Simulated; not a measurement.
Theory: DFT PBE, scalar-relativistic, plane waves, PAW. All cells share a 420 eV cutoff and Γ-centred k meshes spaced at most about 0.3 Å⁻¹ (about 0.25 or finer for metals, 2π included). No spin polarisation.

Temperature and zero-point effects are left out.

Two forms of Sr3Ta2O were relaxed alike.

A.

Space group P6/mmm (No. 191). a = 7.200 Å, b = 7.200 Å, c = 6.204 Å, α = 90.00°, β = 90.00°, γ = 120.00°
```tsv
atom	site	symmetry	x	y	z
Sr	3f	mmm	0.5000	0.0000	0.0000
Ta	2e	6mm	0.0000	0.0000	0.8060
O	1b	6/mmm	0.0000	0.0000	0.5000
```

B.

Space group P4mm (No. 99). a = 4.179 Å, b = 4.179 Å, c = 9.553 Å, α = 90.00°, β = 90.00°, γ = 90.00°
| atom | site | symmetry | x | y | z |
| --- | --- | --- | --- | --- | --- |
| Sr | 2c | 2mm. | 0.5000 | 0.0000 | 0.7874 |
| Sr | 1a | 4mm | 0.0000 | 0.0000 | 0.2066 |
| Ta | 1b | 4mm | 0.5000 | 0.5000 | 0.4451 |
| Ta | 1a | 4mm | 0.0000 | 0.0000 | 0.5248 |
| O | 1b | 4mm | 0.5000 | 0.5000 | 0.2486 |

Problem. Which would you expect to be lower, and how large is the difference?

Solution. B is lower, by 0.33 eV/atom. A has space group P6/mmm (No. 191), 46.4 Å³/atom and no gap on its mesh; B has space group P4mm (No. 99), 27.8 Å³/atom and no gap. Counting Sr or Ta atoms around O (for each partner element, those within 1.25 times its shortest distance or 1.15 times the sum of covalent radii, where it is the nearest in units of that sum or under 1.3; a plus sign parts groups by distance over the sum of covalent radii), A has O 2 and B has O 1+4. The denser one is the lower, and pressure would at first widen the difference. Even the lower one lies +0.17 eV/atom against the reference forms of the elements (uncorrected), so neither is stable at this level. Both come from invented guesses.

Spin–orbit coupling, which can matter for Ta, is left out. Cells relaxed within their symmetry can be saddle points.
